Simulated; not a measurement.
**(GeH2)2 chain with thiolate ends, between Au (111) faces with pyramids**

Wanted: the relaxed junction, T(E), conductance and thermopower.

Calculated with an electronic-structure code; DFT PBE, plane waves, PAW; relaxation of a junction, electrodes held but for their tips, in the first sound run; inputs show where later runs differ.

**1. The structure**

The cell holds 70 atoms: 62 Au, 2 S, 2 Ge and 4 H. Cell: a = 8.825 Å, b = 8.825 Å, c = 30.045 Å, α = 90.0°, β = 90.0°, γ = 60.0°. Electrodes: Au (111) 3x3 face with a four-atom pyramid; the apex atoms were set 8.765 Å apart; the free molecule is [SH][GeH2][GeH2][SH]. Regions: lower lead, 31 atoms (31 Au); bridge, 8 atoms (2 S, 2 Ge and 4 H); upper lead, 31 atoms (31 Au). The structure is stacked along c, and the current runs across the ab planes.

**2. Relaxation of the scattering region**

The bridge and the electrodes' tips relax, while 54 atoms stay at the lead's spacing, so that the ends still repeat as a lead.

Contents of input.yaml:

```yaml
crystal:
  lattice:
    - [8.8246926292, 0.0, 0.0]
    - [4.4123463146, 7.6424079975, 0.0]
    - [0.0, 0.0, 30.0446912568]
  atoms:
    - { symbol: Au, position: [0.722222222, 0.722222222, 0.0] }
    - { symbol: Au, position: [0.722222222, 0.055555556, 0.0] }
    - { symbol: Au, position: [0.722222222, 0.388888889, 0.0] }
    - { symbol: Au, position: [0.055555556, 0.722222222, 0.0] }
    - { symbol: Au, position: [0.055555556, 0.055555556, 0.0] }
    - { symbol: Au, position: [0.055555556, 0.388888889, 0.0] }
    - { symbol: Au, position: [0.388888889, 0.722222222, 0.0] }
    - { symbol: Au, position: [0.388888889, 0.055555556, 0.0] }
    - { symbol: Au, position: [0.388888889, 0.388888889, 0.0] }
    - { symbol: Au, position: [0.833333333, 0.833333333, 0.07994015] }
    - { symbol: Au, position: [0.833333333, 0.166666667, 0.07994015] }
    - { symbol: Au, position: [0.833333333, 0.5, 0.07994015] }
    - { symbol: Au, position: [0.166666667, 0.833333333, 0.07994015] }
    - { symbol: Au, position: [0.166666667, 0.166666667, 0.07994015] }
    - { symbol: Au, position: [0.166666667, 0.5, 0.07994015] }
    - { symbol: Au, position: [0.5, 0.833333333, 0.07994015] }
    - { symbol: Au, position: [0.5, 0.166666667, 0.07994015] }
    - { symbol: Au, position: [0.5, 0.5, 0.07994015] }
    - { symbol: Au, position: [0.944444444, 0.944444444, 0.1598803] }
    - { symbol: Au, position: [0.944444444, 0.277777778, 0.1598803] }
    - { symbol: Au, position: [0.944444444, 0.611111111, 0.1598803] }
    - { symbol: Au, position: [0.277777778, 0.944444444, 0.1598803] }
    - { symbol: Au, position: [0.277777778, 0.277777778, 0.1598803] }
    - { symbol: Au, position: [0.277777778, 0.611111111, 0.1598803] }
    - { symbol: Au, position: [0.611111111, 0.944444444, 0.1598803] }
    - { symbol: Au, position: [0.611111111, 0.277777778, 0.1598803] }
    - { symbol: Au, position: [0.611111111, 0.611111111, 0.1598803] }
    - { symbol: Au, position: [0.388888889, 0.388888889, 0.239820449] }
    - { symbol: Au, position: [0.722222222, 0.388888889, 0.239820449] }
    - { symbol: Au, position: [0.388888889, 0.722222222, 0.239820449] }
    - { symbol: Au, position: [0.5, 0.5, 0.314164789] }
    - { symbol: S, position: [0.34509256, 0.499999453, 0.376787114] }
    - { symbol: Ge, position: [0.543341027, 0.499998874, 0.422298946] }
    - { symbol: Ge, position: [0.456660552, 0.499997062, 0.497760886] }
    - { symbol: S, position: [0.654910057, 0.499994604, 0.54327266] }
    - { symbol: H, position: [0.723268999, 0.334321751, 0.413811676] }
    - { symbol: H, position: [0.557591047, 0.665676747, 0.413812145] }
    - { symbol: H, position: [0.442409432, 0.334319762, 0.506247624] }
    - { symbol: H, position: [0.276733107, 0.665674855, 0.50624821] }
    - { symbol: Au, position: [0.5, 0.5, 0.605895061] }
    - { symbol: Au, position: [0.611111111, 0.611111111, 0.680239401] }
    - { symbol: Au, position: [0.277777778, 0.611111111, 0.680239401] }
    - { symbol: Au, position: [0.611111111, 0.277777778, 0.680239401] }
    - { symbol: Au, position: [0.388888889, 0.388888889, 0.760179551] }
    - { symbol: Au, position: [0.388888889, 0.722222222, 0.760179551] }
    - { symbol: Au, position: [0.388888889, 0.055555556, 0.760179551] }
    - { symbol: Au, position: [0.722222222, 0.388888889, 0.760179551] }
    - { symbol: Au, position: [0.722222222, 0.722222222, 0.760179551] }
    - { symbol: Au, position: [0.722222222, 0.055555556, 0.760179551] }
    - { symbol: Au, position: [0.055555556, 0.388888889, 0.760179551] }
    - { symbol: Au, position: [0.055555556, 0.722222222, 0.760179551] }
    - { symbol: Au, position: [0.055555556, 0.055555556, 0.760179551] }
    - { symbol: Au, position: [0.5, 0.5, 0.8401197] }
    - { symbol: Au, position: [0.5, 0.833333333, 0.8401197] }
    - { symbol: Au, position: [0.5, 0.166666667, 0.8401197] }
    - { symbol: Au, position: [0.833333333, 0.5, 0.8401197] }
    - { symbol: Au, position: [0.833333333, 0.833333333, 0.8401197] }
    - { symbol: Au, position: [0.833333333, 0.166666667, 0.8401197] }
    - { symbol: Au, position: [0.166666667, 0.5, 0.8401197] }
    - { symbol: Au, position: [0.166666667, 0.833333333, 0.8401197] }
    - { symbol: Au, position: [0.166666667, 0.166666667, 0.8401197] }
    - { symbol: Au, position: [0.611111111, 0.611111111, 0.92005985] }
    - { symbol: Au, position: [0.611111111, 0.944444444, 0.92005985] }
    - { symbol: Au, position: [0.611111111, 0.277777778, 0.92005985] }
    - { symbol: Au, position: [0.944444444, 0.611111111, 0.92005985] }
    - { symbol: Au, position: [0.944444444, 0.944444444, 0.92005985] }
    - { symbol: Au, position: [0.944444444, 0.277777778, 0.92005985] }
    - { symbol: Au, position: [0.277777778, 0.611111111, 0.92005985] }
    - { symbol: Au, position: [0.277777778, 0.944444444, 0.92005985] }
    - { symbol: Au, position: [0.277777778, 0.277777778, 0.92005985] }
kpoints:
  mp_grid: { grid: [2, 2, 1] }
scf:
  occupations: { method: fermi_dirac, width: 0.1 }
hamiltonian:
  xc: pbe
relax:
  constraints:
    - { sites: [0, 1, 2, 3, 4, 5, 6, 7, 8, 9, 10, 11, 12, 13, 14, 15, 16, 17, 18, 19, 20, 21, 22, 23, 24, 25, 26, 43, 44, 45, 46, 47, 48, 49, 50, 51, 52, 53, 54, 55, 56, 57, 58, 59, 60, 61, 62, 63, 64, 65, 66, 67, 68, 69] }
  f_tol: 0.05
  max_steps: 35
```

Started as:

```console
> dft run input.yaml --threads 16 --pin off --max-ram 61440MiB --backend cuda --events-out ev --progress --plain --runs-dir out --max-vram 78GiB
```

Numbers of over 12 decimals in the logs are rounded to 6 here.

The program printed:

```text
Warning: the atoms were moved onto the symmetric positions of the space group found under crystal.symmetry.tolerance 1.0e-5 (fractional; no operation is sought that the atoms, as they stand in a round, miss by more than twice it, and no atom is moved by as much as it), and the run uses the moved positions. Before a round's move an operation carried an atom to 4.19e-5 Å from where it should land, the largest such dist [...]
Engine: dft, aarch64-unknown-linux-gnu
Pseudopotentials: kind: paw
Pseudopotential: Au, paw, valence charge 19, recommended cutoff 420 eV (normal), Au.paw
Pseudopotential: S, paw, valence charge 6, recommended cutoff 420 eV (normal), S.paw
Pseudopotential: Ge, paw, valence charge 14, recommended cutoff 420 eV (normal), Ge.paw
Pseudopotential: H, paw, valence charge 1, recommended cutoff 420 eV (normal), H.paw
Functional definition: PBE
  parameter kappa = 0.804
  parameter beta = 0.066725
  exchange = pbe_x(kappa = kappa, mu = beta*pi^2/3)
  correlation = pbe_c(beta = beta)
device memory: the entry about to start is reckoned to put 25.2 GiB on a device that reports 165.8 GiB free (of which the cap on the GPU budget leaves the run 78.0 GiB)
GPU FFT provider: cuFFT
GPU libraries: cuBLAS 13.8.1, cuFFT 12.4.0, cuSOLVER 12.3.2
GPU matrix products: emulated (plane waves: as basis.precision tells), large ones in fixed point in workspaces of 1.00 GiB
Crystal: 70 atoms, lattice volume = 2026.271 Å³
Basis set: ecut = 420 eV, 39599 PW (Γ), exchange–correlation on 120×120×432 points (8 copies of the dense FFT grid, shifted against one another)
Bands: 734, of which v1, the nominal top of the filled ones, is band 611 counted from 1 (610 counted from 0)
Symmetry: 2 space group operations
Space group: P-1 (ITA 2), of the structure as read, at distance tolerance 1.3e-4 Å
k-points: 4
Non-local potential: Au, projectors of the file, l = 0: 3, l = 1: 2, l = 2: 2, l = 3: 1
Non-local potential: S, projectors of the file, l = 0: 2, l = 1: 2, l = 2: 2
Non-local potential: Ge, projectors of the file, l = 0: 2, l = 1: 2, l = 2: 3, l = 3: 1
Non-local potential: H, projectors of the file, l = 0: 2, l = 1: 1
PAW form: soft (Blöchl's): semilocal exchange-correlation on the pseudo side does not see the compensation charge
PAW one-centre angular grid: Au, 590 points (default); XC on 64 Gauss nodes
PAW one-centre angular grid: S, 110 points (default); XC on 64 Gauss nodes
PAW one-centre angular grid: Ge, 590 points (default); XC on 64 Gauss nodes
PAW one-centre angular grid: H, 110 points (default); XC on 64 Gauss nodes
Initial density: superposition of atomic densities (neutral atoms: chi_scale 0, normalization atom), corrected by the library's trained network
Initial wavefunctions: pseudopotential atomic-orbital guess
GPU buffer pool allocated for 777600 grid points (all kernels)
GPU transforms: local potential and band sums: pruned to the plane-wave sphere, on 60×60×216
Functional: x = pbe(κ = 0.804, μ = 0.219515), c = pbe(β = 0.066725)
SCF iter   1: F=—  HF=-825704.874082 eV  |F-HF|=—  |Δ(HF+E_count)|=         —  Δρ=3.96e-3  dr2=1.26e1  ethr=1.77e-3  ⟨swp⟩=6.0  Hψ=11107  notcnv=0  defer=154
preconditioner: auto → LDOS  [metal: Δε(μ)=0.005 eV  Ē_g=9.333 eV  σ=0.100 eV  W_gap=0.01  n_scr=550 (ndim 8)  ℏωp=22.2 eV  f_vac=0.364  D(μ)=35.59/eV (n_scr^D=214)  β→1.0]
SCF iter   2: F=—  HF=-825704.531406 eV  |F-HF|=—  |Δ(HF+E_count)|=   3.43e-1  Δρ=2.40e-3  dr2=6.17e-1  ethr=1.03e-3  ⟨swp⟩=1.8  Hψ=3384  notcnv=0  defer=336
SCF iter   3: F=—  HF=-825704.486173 eV  |F-HF|=—  |Δ(HF+E_count)|=   4.52e-2  Δρ=7.09e-4  dr2=4.33e-2  ethr=5.05e-5  ⟨swp⟩=2.0  Hψ=3389  notcnv=0  defer=333
SCF iter   4: F=—  HF=-825704.505154 eV  |F-HF|=—  |Δ(HF+E_count)|=   1.90e-2  Δρ=2.58e-4  dr2=4.84e-3  ethr=3.54e-6  ⟨swp⟩=2.0  Hψ=4134  notcnv=0  defer=333
SCF iter   5: F=—  HF=-825704.504695 eV  |F-HF|=—  |Δ(HF+E_count)|=   4.60e-4  Δρ=7.71e-5  dr2=3.09e-4  ethr=3.96e-7  ⟨swp⟩=2.0  Hψ=4137  notcnv=0  defer=333
SCF iter   6: F=-825704.504611 eV  HF=-825704.504650 eV  |F-HF|=3.93e-5  |Δ(HF+E_count)|=   4.46e-5  Δρ=2.74e-5  dr2=4.59e-5  ethr=5.11e-9  ⟨swp⟩=3.0  Hψ=11796  notcnv=0
SCF 1 converged in 6 iterations: F = -825704.504611 eV  dr2 = 4.59e-5
  greatest PAW one-centre occupation: 1.000 electrons in one spin orbital (limit 2), on the Au atom at site 47 (counted from 0), in its partial waves of l = 0
relax step   1: F+E_penalty+E_count = -825704.50461062 eV  Δ(F+E_penalty+E_count) = +0.000e0 eV  max|allowed force component| = 7.452e-1 eV/Å  Δτ_max = 0.0000 Å  (6 SCF iters, dr2 threshold 6.25e-5 eV, accepted)
device memory: the entry about to start is reckoned to put 23.5 GiB (of the 25.2 GiB reckoned in all, the device holds 1.7 GiB already) on a device that reports 162.9 GiB free (of which the cap on the GPU budget leaves the run 76.2 GiB)
GPU FFT provider: cuFFT
GPU libraries: cuBLAS 13.8.1, cuFFT 12.4.0, cuSOLVER 12.3.2
GPU matrix products: emulated (plane waves: as basis.precision tells), large ones in fixed point in workspaces of 1.00 GiB
Initial density: handed on by an earlier stage of this run
Initial wavefunctions: those handed on with the density
GPU buffer pool allocated for 777600 grid points (all kernels)
GPU transforms: local potential and band sums: pruned to the plane-wave sphere, on 60×60×216
iter 1 solved again at ethr=6.54e-5 eV; its pass at ethr=3.10e-3 eV (dr2=7.99e-1 eV) is discarded
SCF iter   1: F=—  HF=-825705.275792 eV  |F-HF|=—  |Δ(HF+E_count)|=         —  Δρ=5.20e-3  dr2=6.06e-1  ethr=6.54e-5  ⟨swp⟩=2.0  Hψ=10495  notcnv=0  defer=355
preconditioner: auto → LDOS  [metal: Δε(μ)=0.035 eV  Ē_g=9.489 eV  σ=0.100 eV  W_gap=0.09  n_scr=550 (ndim 8)  ℏωp=22.2 eV  f_vac=0.368  D(μ)=29.49/eV (n_scr^D=134)  β→1.0]
SCF iter   2: F=—  HF=-825705.287278 eV  |F-HF|=—  |Δ(HF+E_count)|=   1.15e-2  Δρ=3.22e-3  dr2=3.97e-1  ethr=4.96e-5  ⟨swp⟩=3.0  Hψ=6141  notcnv=0  defer=355
SCF iter   3: F=—  HF=-825705.197390 eV  |F-HF|=—  |Δ(HF+E_count)|=   8.99e-2  Δρ=7.42e-4  dr2=2.60e-2  ethr=3.25e-5  ⟨swp⟩=2.5  Hψ=4282  notcnv=0  defer=355
SCF iter   4: F=—  HF=-825705.184847 eV  |F-HF|=—  |Δ(HF+E_count)|=   1.25e-2  Δρ=2.14e-4  dr2=1.73e-3  ethr=2.13e-6  ⟨swp⟩=2.2  Hψ=4955  notcnv=0  defer=355
SCF iter   5: F=—  HF=-825705.184430 eV  |F-HF|=—  |Δ(HF+E_count)|=   4.16e-4  Δρ=4.33e-5  dr2=7.24e-5  ethr=1.42e-7  ⟨swp⟩=3.0  Hψ=5311  notcnv=0  defer=355
SCF iter   6: F=-825705.184433 eV  HF=-825705.184437 eV  |F-HF|=3.79e-6  |Δ(HF+E_count)|=   6.58e-6  Δρ=1.41e-5  dr2=6.52e-6  ethr=2.84e-9  ⟨swp⟩=4.0  Hψ=9126  notcnv=0
SCF 2 converged in 6 iterations: F = -825705.184433 eV  dr2 = 6.52e-6
[...]
Fermi energy:    8.667322 eV
--- Per-component energies (eV) ---
  E_band       = -26710.695201
  E_kinetic    = 37936.915519
  E_local      = -1661688.677537  (includes V_loc(G=0)·N_el)
  E_nonlocal   = 5517.033954
  E_hartree    = 815977.915461
  E_xc         = -14475.383818
  E_vxc        = -17354.734898  (∫ρ·V_xc dr)
  E_paw        = -607070.077878  (= ΣΔE_a)
  E_vpaw       = -23077.199109  (= ΣTr[D̂ρ^β])
  E_aug_tail   = 0.082196  (compensation charges beyond the density's cutoff)
  E_ewald      = 598097.799357
  E_smearing   = -0.974491  (= −TS)
  E_closure    = -0.000000  (closes the sum)
  Σ components = -825705.367237   (vs F -825705.367237, Δ=0.00e0)
--- Forces (eV/Å), atoms counted from 1 ---
  atom   1  Au     0.02269982     0.01353334     0.00823214
  atom   2  Au     0.00321536    -0.02699617     0.01927087
  atom   3  Au     0.01882775    -0.01466768     0.04325089
  atom   4  Au    -0.02023486     0.01617540     0.02122151
  atom   5  Au     0.00762416     0.00605242     0.03693984
  atom   6  Au    -0.00404920    -0.01229198     0.02349441
  atom   7  Au    -0.00607814     0.02304532     0.04414309
  atom   8  Au    -0.01167193     0.00433052     0.02151283
  atom   9  Au    -0.01828444    -0.00797109     0.04754036
  atom  10  Au    -0.01036756    -0.00168508    -0.10551173
  atom  11  Au    -0.04834291     0.03931281    -0.14905167
  atom  12  Au    -0.05321191     0.02922813    -0.15102267
  atom  13  Au     0.00875383    -0.06006529    -0.16163778
  atom  14  Au     0.01988941     0.00396673     0.05372716
  atom  15  Au     0.04829674     0.02110720    -0.18409731
  atom  16  Au     0.00519032    -0.05409874    -0.16494905
  atom  17  Au     0.04134453     0.02412299    -0.18355458
  atom  18  Au     0.00068124    -0.00034006    -0.27031098
  atom  19  Au    -0.04814411    -0.02835535     0.00917668
  atom  20  Au     0.12373289    -0.07841233     0.32019228
  atom  21  Au    -0.00162420     0.06379937     0.01055154
  atom  22  Au    -0.01616962     0.24234565     0.24541731
  atom  23  Au    -0.28556154    -0.15135215     0.17821545
  atom  24  Au    -0.49226311     0.34918663    -0.11803236
  atom  25  Au     0.05925063    -0.03853979     0.01342989
  atom  26  Au     0.08852549    -0.61509109    -0.18371552
  atom  27  Au     0.53203361     0.26224024    -0.16012016
  atom  28  Au    -0.01038685    -0.00592348    -0.00801148
  atom  29  Au    -0.01445883    -0.00738172    -0.00036320
  atom  30  Au    -0.01570567    -0.01898138     0.00480576
  atom  31  Au     0.02296865     0.02959684     0.00789792
  atom  32  S      0.01848170    -0.00670893     0.01808065
  atom  33  Ge    -0.01356308    -0.00193074    -0.01863911
  atom  34  Ge     0.01356308     0.00193074     0.01863911
  atom  35  S     -0.01848170     0.00670893    -0.01808065
  atom  36  H      0.01658144    -0.01154304    -0.01040315
  atom  37  H     -0.02068776    -0.01694084     0.02480374
  atom  38  H      0.02068776     0.01694084    -0.02480374
  atom  39  H     -0.01658144     0.01154304     0.01040315
  atom  40  Au    -0.02296865    -0.02959684    -0.00789792
[...]
atom  59  Au     0.05321191    -0.02922813     0.15102267
  atom  60  Au     0.04834291    -0.03931281     0.14905167
  atom  61  Au     0.01036756     0.00168508     0.10551173
  atom  62  Au     0.01828444     0.00797109    -0.04754036
  atom  63  Au     0.01167193    -0.00433052    -0.02151283
  atom  64  Au     0.00607814    -0.02304532    -0.04414309
  atom  65  Au     0.00404920     0.01229198    -0.02349441
  atom  66  Au    -0.00762416    -0.00605242    -0.03693984
  atom  67  Au     0.02023486    -0.01617540    -0.02122151
  atom  68  Au    -0.01882775     0.01466768    -0.04325089
  atom  69  Au    -0.00321536     0.02699617    -0.01927087
  atom  70  Au    -0.02269982    -0.01353334    -0.00823214
  max |Σ_I F_I| component: 5.90e-17 eV/Å
--- Relaxed structure (6 steps of the walk, 6 accepted, 0 SCFs on fresh bases) ---
  F+E_penalty+E_count = -825705.36723724 eV   max|allowed force component| = 2.960e-2 eV/Å
  atoms:
    - { symbol: Au, position: [0.722222, 0.722222222, -1.8571428594365322e-9] }
    - { symbol: Au, position: [0.722222, 0.055556, -1.8571428594365322e-9] }
    - { symbol: Au, position: [0.722222, 0.388889, -1.8571428594365322e-9] }
    - { symbol: Au, position: [0.055556, 0.722222222, -1.8571428594365322e-9] }
    - { symbol: Au, position: [0.055556, 0.055556, -1.8571428594365322e-9] }
    - { symbol: Au, position: [0.055556, 0.388889, -1.8571428594365322e-9] }
    - { symbol: Au, position: [0.388888889, 0.722222222, -1.8571428594365322e-9] }
    - { symbol: Au, position: [0.388888889, 0.055556, -1.8571428594365322e-9] }
    - { symbol: Au, position: [0.388889, 0.388889, -1.8571428594365322e-9] }
    - { symbol: Au, position: [0.833333, 0.833333, 0.079940] }
    - { symbol: Au, position: [0.833333, 0.166667, 0.079940] }
    - { symbol: Au, position: [0.833333, 0.500000, 0.079940] }
    - { symbol: Au, position: [0.166667, 0.833333, 0.079940] }
    - { symbol: Au, position: [0.166667, 0.166667, 0.079940] }
    - { symbol: Au, position: [0.166667, 0.500000, 0.079940] }
    - { symbol: Au, position: [0.500000, 0.833333, 0.079940] }
    - { symbol: Au, position: [0.5, 0.166667, 0.079940] }
    - { symbol: Au, position: [0.5, 0.500000, 0.079940] }
    - { symbol: Au, position: [0.944444, 0.944444, 0.159880] }
    - { symbol: Au, position: [0.944444, 0.277777778, 0.159880] }
    - { symbol: Au, position: [0.944444, 0.611111, 0.159880] }
    - { symbol: Au, position: [0.277778, 0.944444, 0.159880] }
    - { symbol: Au, position: [0.277778, 0.277777778, 0.159880] }
    - { symbol: Au, position: [0.277778, 0.611111, 0.159880] }
    - { symbol: Au, position: [0.611111, 0.944444, 0.159880] }
    - { symbol: Au, position: [0.611111111, 0.277777778, 0.159880] }
    - { symbol: Au, position: [0.611111, 0.611111, 0.159880] }
    - { symbol: Au, position: [0.388350, 0.384246, 0.232697] }
    - { symbol: Au, position: [0.716043, 0.393428, 0.234779] }
    - { symbol: Au, position: [0.392183, 0.724393, 0.233859] }
    - { symbol: Au, position: [0.483238, 0.503362, 0.304742] }
    - { symbol: S, position: [0.379818, 0.492432, 0.373576] }
    - { symbol: Ge, position: [0.564485, 0.501868, 0.423800] }
    - { symbol: Ge, position: [0.435515, 0.498132, 0.496259] }
    - { symbol: S, position: [0.620182, 0.507568, 0.546484] }
    - { symbol: H, position: [0.748425, 0.339921, 0.419288] }
    - { symbol: H, position: [0.575672, 0.669856, 0.418065] }
    - { symbol: H, position: [0.424328, 0.330144, 0.501995] }
    - { symbol: H, position: [0.251575, 0.660079, 0.500772] }
    - { symbol: Au, position: [0.516762, 0.496638, 0.615318] }
    - { symbol: Au, position: [0.611650, 0.615754, 0.687363] }
    - { symbol: Au, position: [0.283957, 0.606572, 0.685281] }
    - { symbol: Au, position: [0.607817, 0.275607, 0.686201] }
    - { symbol: Au, position: [0.388889, 0.388889, 0.760180] }
    - { symbol: Au, position: [0.388888889, 0.722222222, 0.760180] }
    - { symbol: Au, position: [0.388888889, 0.055556, 0.760180] }
    - { symbol: Au, position: [0.722222, 0.388889, 0.760180] }
    - { symbol: Au, position: [0.722222, 0.722222222, 0.760180] }
[...]
- { symbol: Au, position: [0.166667, 0.500000, 0.840120] }
    - { symbol: Au, position: [0.166667, 0.833333, 0.840120] }
    - { symbol: Au, position: [0.166667, 0.166667, 0.840120] }
    - { symbol: Au, position: [0.611111, 0.611111, 0.920060] }
    - { symbol: Au, position: [0.611111, 0.944444, 0.920060] }
    - { symbol: Au, position: [0.611111111, 0.277777778, 0.920060] }
    - { symbol: Au, position: [0.944444, 0.611111, 0.920060] }
    - { symbol: Au, position: [0.944444, 0.944444, 0.920060] }
    - { symbol: Au, position: [0.944444, 0.277777778, 0.920060] }
    - { symbol: Au, position: [0.277778, 0.611111, 0.920060] }
    - { symbol: Au, position: [0.277778, 0.944444, 0.920060] }
    - { symbol: Au, position: [0.277778, 0.277777778, 0.920060] }
[key lines of the parts left out:]
SCF converged after 7 iterations
Free energy (F): -825705.367237 eV
```

Wall time 9.5 s (1 × NVIDIA GB200 with 16 threads of Arm Neoverse V2, shared host); peak memory 1.9 GiB.

Relaxation path:

| step | energy less that of the first step (eV) | largest force component (eV/Å) |
| --- | --- | --- |
| 1 | 0.0000 | 0.7452 |
| 2 | -0.6798 | 0.3711 |
| 3 | -0.8311 | 0.2169 |
| 4 | -0.8553 | 0.0842 |
| 5 | -0.8571 | 0.0572 |
| 6 | -0.8626 | 0.0296 |

The run keeps the 2 symmetry operations that it works with, so distortions that break them were not tested.

The atoms that moved most (Å):

| atom | dx | dy | dz | length |
| --- | --- | --- | --- | --- |
| Au31 | -0.133 | 0.026 | -0.283 | 0.314 |
| Au40 | 0.133 | -0.026 | 0.283 | 0.314 |
| H36 | 0.247 | 0.043 | 0.165 | 0.300 |
| H39 | -0.247 | -0.043 | -0.165 | 0.300 |
| S35 | -0.273 | 0.058 | 0.096 | 0.295 |
| S32 | 0.273 | -0.058 | -0.096 | 0.295 |
| H37 | 0.178 | 0.032 | 0.128 | 0.221 |
| H38 | -0.178 | -0.032 | -0.128 | 0.221 |

Numbers from this step:

- energy at zero smearing: -825704.8800 eV

The largest force component on a free atom ends at 0.030 eV/Å, under the limit of 0.05. The apex atoms end 9.34 Å apart, and their nearest bridge atoms lie at 2.28 Å (Au–S) and 2.28 Å (Au–S).

(Part 1 of 3 ends here.)

[Logs are printed without paths, hosts, clocks, repeated set-up lines and the standing remarks that a program may print on its own settings, such as how far it seeks lower states.]

[Hosts, paths, dates, database ids (printed as entryN), source tags and the programs' standing remarks are cut or masked in the printed files.]
